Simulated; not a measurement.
Below is a relaxed structure of Cd3HgSe4. The cell was found from a structure generator's guess, not taken from experiment.

Theory: DFT PBE, scalar-relativistic, plane waves, PAW. Cutoff 420 eV, Γ-centred mesh, Gaussian smearing, no spin polarisation.

```
Cd Hg Se
1.0
    -3.10583    3.10583    6.21284
     3.10583   -3.10583    6.21284
     3.10583    3.10583   -6.21284
Cd Hg Se
3 1 4
Direct
  0.50000 0.50000 0.00000
  0.25000 0.75000 0.50000
  0.75000 0.25000 0.50000
  0.00000 0.00000 0.00000
  0.87403 0.87403 0.49628
  0.37776 0.37776 0.50372
  0.12597 0.62224 0.00000
  0.62224 0.12597 0.00000
```

Energies over the elements count from the elements' standard structures at the same level, with no fitted energy shifts. The references include crystalline Hg.

(1) What space group does it have?

(2) What is its formation energy per atom?

(3) Is it a metal?

Results:

(1) I-42m (No. 121), with Cd and Hg ordered on zinc blende sites. Conventional cell: a = 6.212 Å, c = 12.426 Å. Cd on a site of symmetry -42m is surrounded by 4 Se at 2.68 Å; Cd on a site of symmetry -4 is surrounded by 4 Se at 2.68 Å; Hg is surrounded by 4 Se at 2.71 Å; Se is surrounded by 3 Cd at 2.68 Å and 1 Hg at 2.71 Å.

(2) −0.526 eV/atom. It lies below the elements, which doesn't yet make it stable against other compounds or structures.

(3) No, the gap on the 8×8×8 mesh is 0.11 eV.

The last run used an 8×8×8 mesh for its 8-atom cell and Gaussian smearing of 0.01 eV. Spin–orbit coupling, which can matter for Hg, is left out. Kohn–Sham gaps at this level usually fall short of measured ones. The missing spin–orbit coupling can work the other way here. The reference form of Se is held partly by dispersion forces, which this level lacks. Small gaps are read on the mesh alone, and bands can cross between its points. A structure relaxed within its symmetry needn't be a true minimum.

Wall-clock times with 8 atoms in the input, where recorded: PBE single point, 7 s; PBE cell relaxation, 90 s. They ran on 4 threads of Arm Neoverse V1. Launch command: `dft run input.yaml --threads 4 --pin off --max-ram 8192MiB --backend cpu --events-out ev --progress --plain --runs-dir out`. This isn't a like-for-like benchmark. The hosts were shared with other jobs. The program was a development build.
